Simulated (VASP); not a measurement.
# Bi3S8 (a cell with a defect) in VASP: further runs

One crystal, Bi3S8 (a cell with a defect), is run at these levels: LDA; tasks: single point, molecular dynamics.

Program: VASP 6.6.1. These are calculated values, not measurements. Logs are shortened: lines on timing, memory, paths and dates and some standing lists are left out, and cuts for length are marked.

### Step 1. The structure

The cell holds a defect, 11 atoms: a = 7.547 Å, b = 7.465 Å, c = 5.389 Å, α = 88.68°, β = 91.57°, γ = 61.68°.

The cell was built by a generator and needn't be a form met in nature.

### Step 2. Single point, LDA

INCAR reads:

```
SYSTEM = Bi3S8
ALGO = Fast ; EDIFF = 1E-6
ENCUT = 520 ; ISIF = 2
ISMEAR = -1 ; LASPH = .True.
LCHARG = .False. ; LREAL = .False.
LWAVE = .False. ; NBANDS = 58
NELM = 100 ; PREC = Accurate
SIGMA = 0.1
```

KPOINTS reads:

```
k-points
0
Gamma
  2 2 3
  0 0 0
```

POSCAR reads:

```
Bi3S8
1.0
    3.8872660000      6.4681590000     -0.1000510000
   -3.8058910000      6.4211770000      0.0840280000
   -0.1364690000     -0.0068580000      5.3873240000
S Bi
8 3
Direct
    0.1730174734      0.1674506654      0.2746994661
    0.1567761353      0.6744294495      0.2796500918
    0.6707240762      0.1614143078      0.2685638163
    0.6569889988      0.6601392072      0.2443861236
    0.3276656587      0.3508981386      0.7398127545
    0.3323742208      0.8153372535      0.7196161238
    0.8194037847      0.3364887941      0.7302522899
    0.8484242452      0.8003425888      0.7145437154
    0.9934835814      0.0031568804      0.9912009672
    0.9971432420      0.4965214623      0.0001792120
    0.5043194895      0.4959946421      0.0002964796
```

Potentials or basis: VASP PAW LDA potentials, release 64 (S, Bi_d).

Run with:

```sh
$ cat potpaw_LDA.64/S/POTCAR potpaw_LDA.64/Bi_d/POTCAR > POTCAR
$ mpirun -np 1 vasp_std > vasp.out
```

OUTCAR:

```text
SYSTEM = Bi3S8
   EDIFF = 1E-6
   ENCUT = 520
   ISIF = 2
   ISMEAR = -1
   LASPH = .True.
   LREAL = .False.
   NELM = 100
   PREC = Accurate

 ion  position               nearest neighbor table
   1  0.173  0.167  0.275-  10 2.57   9 2.69
   2  0.157  0.674  0.280-   9 2.61  10 2.64  11 2.81
   3  0.671  0.161  0.269-  11 2.58   9 2.67
   4  0.657  0.660  0.244-  11 2.43  10 2.66
   5  0.328  0.351  0.740-  11 2.50  10 2.66
   6  0.332  0.815  0.720-  11 2.54   9 2.75
   7  0.819  0.336  0.730-   9 2.56  11 2.60  10 2.61
   8  0.848  0.800  0.715-  10 2.47   9 2.70
   9  0.993  0.003  0.991-   7 2.56   2 2.61   3 2.67   1 2.69   8 2.70   6 2.75  10 3.70  10 3.77
                            11 3.78  11 3.92
  10  0.997  0.497  0.000-   8 2.47   1 2.57   7 2.61   2 2.64   5 2.66   4 2.66   9 3.70  11 3.72
                             9 3.77  11 3.83
  11  0.504  0.496  0.000-   4 2.43   5 2.50   6 2.54   3 2.58   7 2.60   2 2.81  10 3.72   9 3.78
                            10 3.83   9 3.92

  LATTYP: Found a triclinic cell.
 ALAT       =     9.1054511277
 B/A-ratio  =     1.4155918966
 C/A-ratio  =     0.5918494859
 COS(alpha) =     0.0026751200
 COS(beta)  =     0.5729369178
 COS(gamma) =     0.7041198118

  Lattice vectors:

 A1 = (  -3.6694220000,   6.4280350000,  -5.3032960000)
 A2 = (   0.0813750000,  12.8893360000,  -0.0160230000)
 A3 = (   0.1364690000,   0.0068580000,  -5.3873240000)

Analysis of symmetry for initial positions (statically):
=====================================================================
 Subroutine PRICEL returns:
 Original cell was already a primitive cell.

 Routine SETGRP: Setting up the symmetry group for a
 triclinic supercell.

 Subroutine GETGRP returns: Found  1 space group operations
 (whereof  1 operations were pure point group operations)
 out of a pool of  2 trial point group operations.

The static configuration has the point symmetry C_1 .

Analysis of symmetry for dynamics (positions and initial velocities):
=====================================================================
 Subroutine PRICEL returns:
 Original cell was already a primitive cell.

 Routine SETGRP: Setting up the symmetry group for a
 triclinic supercell.

 Subroutine GETGRP returns: Found  1 space group operations
 (whereof  1 operations were pure point group operations)
 out of a pool of  2 trial point group operations.

The dynamic configuration has the point symmetry C_1 .

 Subroutine INISYM returns: Found  1 space group operations
 (whereof  1 operations are pure point group operations),
 and found     1 'primitive' translations

----------------------------------------------------------------------------------------

                                     Primitive cell

  volume of cell :     266.9302

  direct lattice vectors                    reciprocal lattice vectors
     3.887266000  6.468159000 -0.100051000     0.129597708  0.076769521  0.003380631
    -3.805891000  6.421177000  0.084028000    -0.130541194  0.078403682 -0.003206997
    -0.136469000 -0.006858000  5.387324000     0.004442929  0.000202840  0.185733717

  length of vectors
     7.547047635  7.464809514  5.389056569     0.150667031  0.152310294  0.185786960

  position of ions in fractional coordinates (direct lattice)
     0.173017473  0.167450665  0.274699466
     0.156776135  0.674429450  0.279650092
     0.670724076  0.161414308  0.268563816
     0.656988999  0.660139207  0.244386124
     0.327665659  0.350898139  0.739812755
     0.332374221  0.815337253  0.719616124
     0.819403785  0.336488794  0.730252290
     0.848424245  0.800342589  0.714543715
     0.993483581  0.003156880  0.991200967
     0.997143242  0.496521462  0.000179212
     0.504319489  0.495994642  0.000296480

  ion indices of the primitive-cell ions
   primitive index   ion index
                 1           1
                 2           2
                 3           3
                 4           4
                 5           5
                 6           6
                 7           7
                 8           8
                 9           9
                10          10
                11          11

----------------------------------------------------------------------------------------

 KPOINTS: k-points

Automatic generation of k-mesh.
 Grid dimensions read from file:
 generate k-points for:    2    2    3

 Generating k-lattice:

  Cartesian coordinates                     Fractional coordinates (reciprocal lattice)
     0.064798854  0.038384761  0.001690316     0.500000000  0.000000000  0.000000000
    -0.065270597  0.039201841 -0.001603499     0.000000000  0.500000000 -0.000000000
     0.001480976  0.000067613  0.061911239     0.000000000 -0.000000000  0.333333333

  Length of vectors
     0.075333515  0.076155147  0.061928987

  Shift w.r.t. Gamma in fractional coordinates (k-lattice)
     0.000000000  0.000000000  0.000000000

 Subroutine IBZKPT returns following result:
 ===========================================

 Found      8 irreducible k-points:

 Following reciprocal coordinates:
            Coordinates               Weight
  0.000000  0.000000  0.000000      1.000000
  0.500000  0.000000  0.000000      1.000000
  0.000000  0.500000  0.000000      1.000000
  0.500000  0.500000  0.000000      1.000000
 -0.000000  0.000000  0.333333      2.000000
  0.500000  0.000000  0.333333      2.000000
  0.000000  0.500000  0.333333      2.000000
  0.500000  0.500000  0.333333      2.000000
   k-points           NKPTS =      8   k-points in BZ     NKDIM =      8   number of bands    NBANDS=     58
   number of dos      NEDOS =    301   number of ions     NIONS =     11
   total plane-waves  NPLWV = 125440
   dimension x,y,z NGX =    56 NGY =   56 NGZ =   40
   dimension x,y,z NGXF=   112 NGYF=  112 NGZF=   80
   ions per type =               8   3
   NGX,Y,Z   is equivalent  to a cutoff of  12.34, 12.47, 12.34 a.u.
   NGXF,Y,Z  is equivalent  to a cutoff of  24.67, 24.94, 24.68 a.u.
 SYSTEM =  Bi3S8
   PREC   = accura    normal or accurate (medium, high low for compatibility)
   ISTART =      0    job   : 0-new  1-cont  2-samecut
   ICHARG =      2    charge: 1-file 2-atom 10-const
   ISPIN  =      1    spin polarized calculation?
   LNONCOLLINEAR =      F non collinear calculations
   LSORBIT =      F    spin-orbit coupling
   LASPH  =      T    aspherical Exc in radial PAW
   ENCUT  =  520.0 eV  38.22 Ry    6.18 a.u.  14.03 13.88 10.02*2*pi/ulx,y,z
   NELM   =    100;   NELMIN=  2; NELMDL= -5     # of ELM steps
   EDIFF  = 0.1E-05   stopping-criterion for ELM
   LREAL  =      F    real-space projection
[... 7 lines left out ...]
   TEBEG  =    0.0;   TEEND  =   0.0 temperature during run
   PSTRESS=    0.0 pullay stress
   NELECT =      93.0000    total number of electrons
   NUPDOWN=      -1.0000    fix difference up-down
   EMIN   =  10.00;   EMAX   =-10.00  energy-range for DOS
   EFERMI =   0.00;   METHOD = LEGACY
   ISMEAR =    -1;   SIGMA  =   0.10  broadening in eV -4-tet -1-fermi 0-gaus
   EFERMI_NEDOS =   21; number of points for ismear=-14 and -15
   IALGO  =     68    algorithm
   IMIX   =      4    mixing-type and parameters
     AMIX     =   0.40;   BMIX     =  1.00
     AMIX_MAG =   1.60;   BMIX_MAG =  1.00
  volume/ion in A,a.u.               =      24.27       163.76
  Fermi-wavevector in a.u.,A,eV,Ry     =   1.151958  2.176885 18.055026  1.327007
  Thomas-Fermi vector in A             =   2.288612
   LORBIT       =      0    0 simple, 1 ext, 2 COOP (PROOUT), +10 PAW based schemes
   GGA     = CA    functional components
   LHFCALC =     F    Hartree Fock is set to
   AEXX    =    0.0000 exact exchange contribution
   IVDW    =     0    specifies the selected vdW correction
   LEPSILON=     F    determine dielectric tensor
   LRPA    =     F    only Hartree local field effects (RPA)
 non-spin polarized calculation
 RMM-DIIS sequential band-by-band and
  energy-cutoff  :      520.00
  volume of cell :      266.93
 maximum number of plane-waves:      7204
   NGX = 29   NGY = 27   NGZ = 21

 number of electron      93.0000004 magnetization

 Free energy of the ion-electron system (eV)
  ---------------------------------------------------
  ext. energy  EPLUGINS =         0.00000000
  ---------------------------------------------------
  free energy    TOTEN  =       -46.74417669 eV

  energy without entropy =      -46.36010926  energy(sigma->0) =      -46.55214298

 E-fermi :   4.2863     XC(G=0):  -9.8113

 val. band max:        4.2525458133   @ k =   0.0000   0.5000   0.3333
 cond. band min:       4.2886864953   @ k =  -0.0000   0.0000   0.3333
 fundamental gap:      0.0361406820
 Fermi energy:         4.2862851439

 k-point     1 :       0.0000    0.0000    0.0000
  band No.  band energies     occupation
      1     -18.7540      2.00000
      2     -18.6999      2.00000
      3     -18.6527      2.00000
      4     -18.6234      2.00000
      5     -18.6049      2.00000
      6     -18.6035      2.00000
[... 50 lines left out ...]
     57       9.5030      0.00000
     58       9.5637      0.00000

 k-point     2 :       0.5000    0.0000    0.0000
  band No.  band energies     occupation
      1     -18.7437      2.00000
      2     -18.6820      2.00000
      3     -18.6610      2.00000
      4     -18.6174      2.00000
      5     -18.6100      2.00000
      6     -18.5969      2.00000
[... 50 lines left out ...]
     57       9.5285      0.00000
     58      10.1594      0.00000

 k-point     3 :       0.0000    0.5000    0.0000
  band No.  band energies     occupation
      1     -18.7516      2.00000
      2     -18.6933      2.00000
      3     -18.6487      2.00000
      4     -18.6207      2.00000
      5     -18.5985      2.00000
      6     -18.5973      2.00000
[... 50 lines left out ...]
     57       9.5688      0.00000
     58      10.3089      0.00000

 k-point     4 :       0.5000    0.5000    0.0000
  band No.  band energies     occupation
      1     -18.7455      2.00000
      2     -18.6852      2.00000
      3     -18.6527      2.00000
      4     -18.6109      2.00000
      5     -18.6085      2.00000
      6     -18.6033      2.00000
[... 50 lines left out ...]
     57       9.8508      0.00000
     58      10.4269      0.00000

 k-point     5 :      -0.0000    0.0000    0.3333
  band No.  band energies     occupation
      1     -18.7545      2.00000
      2     -18.7004      2.00000
      3     -18.6531      2.00000
      4     -18.6235      2.00000
      5     -18.6051      2.00000
      6     -18.6033      2.00000
[... 50 lines left out ...]
     57       9.3415      0.00000
     58       9.7521      0.00000

 k-point     6 :       0.5000    0.0000    0.3333
  band No.  band energies     occupation
      1     -18.7441      2.00000
      2     -18.6824      2.00000
      3     -18.6615      2.00000
      4     -18.6177      2.00000
      5     -18.6098      2.00000
      6     -18.5966      2.00000
[... 50 lines left out ...]
     57       9.1619      0.00000
     58       9.7979      0.00000

 k-point     7 :       0.0000    0.5000    0.3333
  band No.  band energies     occupation
      1     -18.7521      2.00000
      2     -18.6937      2.00000
      3     -18.6490      2.00000
      4     -18.6207      2.00000
      5     -18.5985      2.00000
      6     -18.5973      2.00000
[... 50 lines left out ...]
     57       9.2856      0.00000
     58      10.0320      0.00000

 k-point     8 :       0.5000    0.5000    0.3333
  band No.  band energies     occupation
      1     -18.7459      2.00000
      2     -18.6857      2.00000
      3     -18.6531      2.00000
      4     -18.6109      2.00000
      5     -18.6087      2.00000
      6     -18.6030      2.00000
[... 50 lines left out ...]
     57       9.3306      0.00000
     58      10.2551      0.00000

------------------------ aborting loop because EDIFF is reached ----------------------------------------

  FORCE on cell =-STRESS in cart. coord.  units (eV):
  Direction    XX          YY          ZZ          XY          YZ          ZX
  --------------------------------------------------------------------------------------
  -------------------------------------------------------------------------------------
  Total        3.5572417      5.1568376      2.6302436     -2.0797766      0.2807436      2.0888538
  in kB       21.3513979     30.9525467     15.7873377    -12.4833061      1.6850887     12.5377895
  external PRESSURE =      22.6970941 kB  Pullay stress =       0.0000000 kB

 VOLUME and BASIS-vectors are now :
 -----------------------------------------------------------------------------
  energy-cutoff  :      520.00
  volume of cell :      266.93
      direct lattice vectors                 reciprocal lattice vectors
     3.887266000  6.468159000 -0.100051000     0.129597708  0.076769521  0.003380631
    -3.805891000  6.421177000  0.084028000    -0.130541194  0.078403682 -0.003206997
    -0.136469000 -0.006858000  5.387324000     0.004442929  0.000202840  0.185733717

 POSITION                                       TOTAL-FORCE (eV/Angst)
 -----------------------------------------------------------------------------------
     -0.00222      2.19245      1.47665         0.335428     -0.117430      0.259422
     -1.99554      5.34277      1.54755         0.609387      0.081279      0.992421
      1.95631      5.37298      1.39330         0.400004     -0.400431      0.375317
      0.00812      8.48670      1.30632        -0.394601      1.190556      1.100067
     -0.16272      4.36750      3.98231         0.315614     -0.759037     -0.825379
     -1.90926      7.38034      3.91206        -0.690842      0.507044     -0.655374
      1.80494      7.45568      3.88040        -0.241782      0.190124     -1.720829
      0.15452     10.62198      3.83184        -1.025844      0.206001     -0.827601
      3.71465      6.43948      5.24079         0.518335     -0.163402      0.337977
      1.98643      9.63793     -0.05708         0.439422      0.132440      0.657652
      0.07268      6.44689     -0.00718        -0.265120     -0.867145      0.306327
 -----------------------------------------------------------------------------------
    total drift:                               -0.000478      0.000392     -0.000544

  FREE ENERGIE OF THE ION-ELECTRON SYSTEM (eV)
  ---------------------------------------------------
  free  energy   TOTEN  =       -46.7441766875 eV

  energy  without entropy=      -46.3601092645  energy(sigma->0) =      -46.55214298
```

Run time: 1.7 min. Hardware: 1 thread of AMD EPYC 9R45 (Zen 5), shared host; peak memory 0.27 GiB.

Results:

- Free energy: -46.7442 eV
- Pressure: 2.3 GPa
- Largest force: 1.748 eV/Å
- Band gap on the k mesh: none (metal or under the smearing width)

Forces in eV/Å, atoms in the order of the input:
```
S    0.335 -0.117  0.259
S    0.609  0.081  0.992
S    0.400 -0.400  0.375
S   -0.395  1.191  1.100
S    0.316 -0.759 -0.825
S   -0.691  0.507 -0.655
S   -0.242  0.190 -1.721
S   -1.026  0.206 -0.828
Bi   0.518 -0.163  0.338
Bi   0.439  0.132  0.658
Bi  -0.265 -0.867  0.306
```

Stress tensor (GPa, compression positive):
```
 2.14 -1.25  1.25
-1.25  3.10  0.17
 1.25  0.17  1.58
```

Caveat: the k mesh is coarse (spacing up to 0.48 Å⁻¹), so the values aren't converged; spin-orbit coupling is left out, which moves the levels of the heavy elements.

### Step 3. Single point, LDA

INCAR reads:

```
SYSTEM = Bi3S8
PREC = Accurate ; ENCUT = 520
EDIFF = 1E-7 ; ISMEAR = -1
SIGMA = 0.1 ; LREAL = .False.
LASPH = .True. ; NELM = 100
ALGO = Fast ; ISIF = 2
LWAVE = .False. ; LCHARG = .False.
GGA = CA ; NBANDS = 58
```

KPOINTS reads:

```
Automatic mesh
0
Gamma
  2 2 3
  0 0 0
```

POSCAR reads:

```
Bi3S8
1.0
    3.8872660000      6.4681590000     -0.1000510000
   -3.8058910000      6.4211770000      0.0840280000
   -0.1364690000     -0.0068580000      5.3873240000
S Bi
8 3
Direct
    0.1689398328      0.1698556326      0.2685594871
    0.1555306666      0.6781080629      0.2805450228
    0.6719539223      0.1548232266      0.2702174912
    0.6510184267      0.6521534073      0.2461585563
    0.3216192463      0.3554994979      0.7427270785
    0.3243290876      0.8151919495      0.7211874579
    0.8125507111      0.3343571060      0.7308769906
    0.8486384541      0.8001742802      0.7213676181
    0.9964873240      0.0031230902      0.9945126980
    0.9981277785      0.4982305746     -0.0019131273
    0.5050554815      0.4952915749     -0.0024748937
```

Potentials or basis: VASP PAW LDA potentials, release 64 (S, Bi_d).

Run with:

```sh
$ cat potpaw_LDA.64/S/POTCAR potpaw_LDA.64/Bi_d/POTCAR > POTCAR
$ mpirun -np 1 vasp_std > vasp.out
```

Run time: 2.1 min. Hardware: 1 thread of AMD EPYC 9R45 (Zen 5), shared host; peak memory 0.27 GiB.

It converged, with:

```
Free energy            : -46.5173 eV
Pressure               : 3.1 GPa
Largest force          : 2.230 eV/Å
Band gap on the k mesh : none (metal or under the smearing width)
```

Forces in eV/Å, atoms in the order of the input:
```
S    0.392  0.014  0.448
S    0.675 -0.108  0.984
S    0.302 -0.312  0.230
S   -0.371  1.677  1.422
S    0.488 -0.735 -0.949
S   -0.652  0.631 -0.775
S   -0.061  0.458 -1.811
S   -1.284  0.245 -1.027
Bi   0.335 -0.325  0.339
Bi   0.344 -0.108  0.852
Bi  -0.167 -1.436  0.286
```

Stress tensor (GPa, compression positive):
```
 2.90 -1.08  1.19
-1.08  3.82  0.26
 1.19  0.26  2.66
```

Levels at points of the mesh, in eV from the Fermi level:
| k point | band 45 | band 46 | band 47 | band 48 | band 49 | band 50 |
| --- | --- | --- | --- | --- | --- | --- |
| (0.00, 0.00, 0.00) | -0.26 | -0.13 | 0.06 | 0.24 | 0.50 | 0.93 |
| (0.50, 0.00, 0.00) | -0.37 | -0.21 | 0.06 | 0.17 | 0.75 | 0.88 |
| (0.00, 0.50, 0.00) | -0.22 | 0.03 | 0.05 | 0.28 | 0.41 | 1.00 |
| (0.50, 0.50, 0.00) | -0.25 | -0.21 | -0.07 | 0.26 | 0.64 | 0.84 |

Caveat: the k mesh is coarse (spacing up to 0.48 Å⁻¹), so the values aren't converged; spin-orbit coupling is left out, which moves the levels of the heavy elements.

(Continued in part 2 of 2.)
